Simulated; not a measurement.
The cell below belongs to a search over invented structures; it isn't taken from experiment.

Input and command of a plane-wave DFT calculation:

```yaml
crystal:
  lattice:
    - [3.24565851, 0.0, 0.0]
    - [-1.62282925, 2.81082272, 0.0]
    - [0.0, 0.0, 5.80592853]
  atoms:
    - { symbol: Mn, position: [0.0, 0.0, 0.0], spin: 4.0 }
    - { symbol: B, position: [0.5, 0.0, 0.0] }
    - { symbol: B, position: [0.0, 0.5, 0.0] }
    - { symbol: B, position: [0.5, 0.5, 0.0] }
    - { symbol: B, position: [0.0, 0.0, 0.5] }
basis:
  ecutwfc: 420
kpoints:
  mp_grid: { grid: [6, 6, 4] }
hamiltonian:
  xc: pbe
scf:
  occupations: { method: gaussian, width: 0.1 }
  lower_state_search: "off"
output:
  forces: true
  stress: true
  eigenvalues: true
  populations: true
magnetization:
  spin_polarized: true
relax:
  adjacent_minimum: "off"
  f_tol: 0.04
  max_steps: 70
  cell: { stress_tol: 0.4 }
```

```bash
dft run input.yaml --threads 1 --pin off --max-ram 2560MiB --backend cpu --events-out ev --progress --plain --runs-dir out
```

Processor: Arm Neoverse V2, 1 thread, on a host shared with other jobs.

Question: Estimate time, memory and problem size.

Answer: About 63 s, peak memory 0.34 GiB. It solves 21 bands at 21 k points (after reduction by symmetry) with about 1021 plane waves (on the last cell), in 165 SCF iterations over 13 ionic steps.
